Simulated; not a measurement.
Theory: DFT PBE, scalar-relativistic, plane waves, PAW. All cells share a 420 eV cutoff and Γ-centred k meshes spaced at most about 0.3 Å⁻¹ (2π included). No spin polarisation.

Each guess is relaxed in cell and atoms at zero pressure, on a coarse mesh first where it starts far from rest and then on a converged one. The steps can't lower the symmetry of the start, but it can rise. Energies are static (0 K, no zero-point motion).

Two unrelaxed guesses for YAl3N4:

A.

```yaml
crystal:
  lattice:
    - [-2.40834, 2.40834, 4.81668]
    - [2.40834, -2.40834, 4.81668]
    - [2.40834, 2.40834, -4.81668]
  atoms:
    - { symbol: Y, position: [0.00000, 0.00000, 0.00000] }
    - { symbol: Al, position: [0.50000, 0.50000, 0.00000] }
    - { symbol: Al, position: [0.75000, 0.25000, 0.50000] }
    - { symbol: Al, position: [0.25000, 0.75000, 0.50000] }
    - { symbol: N, position: [0.75000, 0.75000, 0.00000] }
    - { symbol: N, position: [0.25000, 0.25000, 0.00000] }
    - { symbol: N, position: [0.50000, 0.00000, 0.50000] }
    - { symbol: N, position: [0.00000, 0.50000, 0.50000] }
```

B.

```yaml
crystal:
  lattice:
    - [4.81668, 0.00000, 0.00000]
    - [0.00000, 4.81668, 0.00000]
    - [0.00000, 0.00000, 4.81668]
  atoms:
    - { symbol: Y, position: [0.00000, 0.00000, 0.00000] }
    - { symbol: Al, position: [0.00000, 0.50000, 0.50000] }
    - { symbol: Al, position: [0.50000, 0.00000, 0.50000] }
    - { symbol: Al, position: [0.50000, 0.50000, 0.00000] }
    - { symbol: N, position: [0.25000, 0.25000, 0.75000] }
    - { symbol: N, position: [0.25000, 0.75000, 0.25000] }
    - { symbol: N, position: [0.75000, 0.25000, 0.25000] }
    - { symbol: N, position: [0.75000, 0.75000, 0.75000] }
```

**Question.** Do they relax into the same structure? If not, which is lower?

**Answer.** No. B ends lower, by 175 meV/atom. A: I4/mmm at 14.0 Å³/atom → I4/mmm at 10.5 Å³/atom; B: P-43m at 14.0 Å³/atom → P-43m at 12.4 Å³/atom. Counting N atoms around Al and Y (those within 1.25 times the shortest such distance or 1.15 times the sum of covalent radii; a plus sign parts nearer from farther groups; a slash parts the counts of unlike sites), the end of A has Y 6, Al 2+4/6 and the end of B has Y 4, Al 4. End of A. Conventional cell: a = 4.485 Å, c = 8.320 Å. Around Y lie 6 N at 2.24–2.26 Å and 12 Al at 3.06–3.17 Å; Al on a site of symmetry 4/mmm is surrounded by 2 N at 1.90 Å, 4 N at 2.24 Å, 8 Al at 3.06 Å and 4 Y at 3.17 Å; N on a site of symmetry 4mm is surrounded by 1 Al at 1.90 Å, 4 Al at 2.25 Å and 1 Y at 2.26 Å; 2 more sites not described. End of B. Conventional cell: a = 4.632 Å. Around Y lie 4 N at 2.18 Å and 12 Al at 3.28 Å; Al is surrounded by 4 N at 1.95 Å, 4 Y at 3.28 Å and 8 Al at 3.28 Å; N has 3 Al at 1.95 Å and 1 Y at 2.18 Å.

Ends held by symmetry can be saddle points. Neither end is the lowest form computed: that has Y and Al ordered on zinc blende sites, space group I-42m (No. 121) and lies 59 meV/atom below the better end. Some types were kept out of the candidates beforehand, so the set may lack a known form.
